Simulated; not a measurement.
## Two states of VO$_{2}$

```
CELL_PARAMETERS angstrom
4.51117 0.00000 0.00000
0.00000 4.51117 0.00000
0.00000 0.00000 2.96543
ATOMIC_POSITIONS crystal
V 0.00000 0.00000 0.00000
V 0.50000 0.50000 0.50000
O 0.30400 0.30400 0.00000
O 0.69600 0.69600 0.00000
O 0.80400 0.19600 0.50000
O 0.19600 0.80400 0.50000
```

The numbers come from plane-wave PAW DFT: PBE, with U_eff = 6.24 eV on V d (all-electron-ortho-atomic projectors), 420 eV, 5×5×8 Γ-centred k points, gaussian occupations (width 0.0771 eV). Nothing was relaxed.

State A: V1 up, V2 down (collinear spin). State B: V1 up, V2 up (collinear spin).

Compare the two self-consistent states.

State B is lower by 6.0 meV an atom at zero smearing.

```json
{"state": "A", "free energy (meV/atom)": "6.0", "largest moment in a small sphere (μB)": "0.85", "net moment (μB/cell)": "0.00", "gap on mesh (eV)": "1.76", "pressure (GPa)": "5.7", "largest force (eV/Å)": "0.52"}
{"state": "B", "free energy (meV/atom)": "0.0", "largest moment in a small sphere (μB)": "0.90", "net moment (μB/cell)": "2.00", "gap on mesh (eV)": "1.42", "pressure (GPa)": "5.7", "largest force (eV/Å)": "0.50"}
```

Origin: a known structure type with other elements, at an estimated volume, so it need not be a known compound. Caveats: an odd or shifted mesh can miss the band edges, so this level's true gap may be smaller.

Time and hardware: of two timed runs behind this (inputs of 6 atoms), the shorter took 60 s of wall time and the longer 61 s, on one thread (processor not recorded). The program was a development build.
